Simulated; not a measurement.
Theory: DFT PBE, scalar-relativistic, plane waves, PAW. All cells share a 420 eV cutoff and Γ-centred k meshes spaced about 0.3 Å⁻¹ or finer (0.25 for metals, 2π included). No spin polarisation.

Temperature and zero-point effects are left out.

Two forms of NaTaO were relaxed alike.

A.

```xyz
6
Lattice="1.5130 0.8735 11.4151 -1.5130 0.8735 11.4151 0.0000 -1.7470 11.4151" Properties=species:S:1:pos:R:3 pbc="T T T"
Na    0.0000    0.0000   24.4111
Na    0.0000    0.0000    9.8342
Ta    0.0000    0.0000   29.7483
Ta    0.0000    0.0000    4.4970
O     0.0000    0.0000   19.6246
O     0.0000    0.0000   14.6208
```

B.

```xyz
3
Lattice="2.9448 0.0000 0.0000 -1.4724 2.5503 0.0000 0.0000 0.0000 5.8990" Properties=species:S:1:pos:R:3 pbc="T T T"
Na    0.0000    1.7002    0.4333
Ta    0.0000    0.0000    3.4097
O     1.4724    0.8501    2.0559
```

**Question.** Which would you expect to be lower, and how large is the difference?

**Answer.** A is lower, by 234 meV/atom. A has space group R-3m (No. 166), 15.1 Å³/atom and no gap on its mesh; B has space group P3m1 (No. 156), 14.8 Å³/atom and a gap of 0.46 eV. In A, Na is surrounded by 3 O at 2.39 Å, 6 Na at 3.03 Å, 3 Ta at 3.40 Å and 3 Na at 3.61 Å; around Ta lie 3 O at 2.17 Å, 9 Ta at 2.99–3.03 Å and 3 Na at 3.40 Å; around O lie 3 Ta at 2.17 Å and 3 Na at 2.39 Å. In B, Na has 3 O at 2.35 Å, 6 Na at 2.94 Å and 6 Ta at 3.38–3.43 Å; Ta has 3 O at 2.17 Å, 6 Ta at 2.94 Å and 6 Na at 3.38–3.43 Å; around O lie 3 Ta at 2.17 Å and 3 Na at 2.35 Å. Both come from trial cells of a structure search.

Spin–orbit coupling, which can matter for Ta, is left out. Kohn–Sham gaps at this level usually fall short of measured ones. Trial moments fell under 0.15 μB along the way in R-3m; another start might hold them. Cells relaxed within their symmetry can be saddle points.

Wall time of the runs, where recorded: PBE single point (2 runs, 6 atoms), 20 s each on one thread; PBE cell relaxation (2 runs, 3 to 6 atoms), 42 s to 3.5 min each on one thread; PBE phonon run, 33 min on 3 threads. They ran on Arm Neoverse V1. Launch command of the longest: `dft run input.yaml --threads 3 --pin off --max-ram 7680MiB --backend cpu --events-out ev --progress --plain --runs-dir out`. Each time covers all that its run computed. The hosts were shared, so the times are rough. The program was a development build.
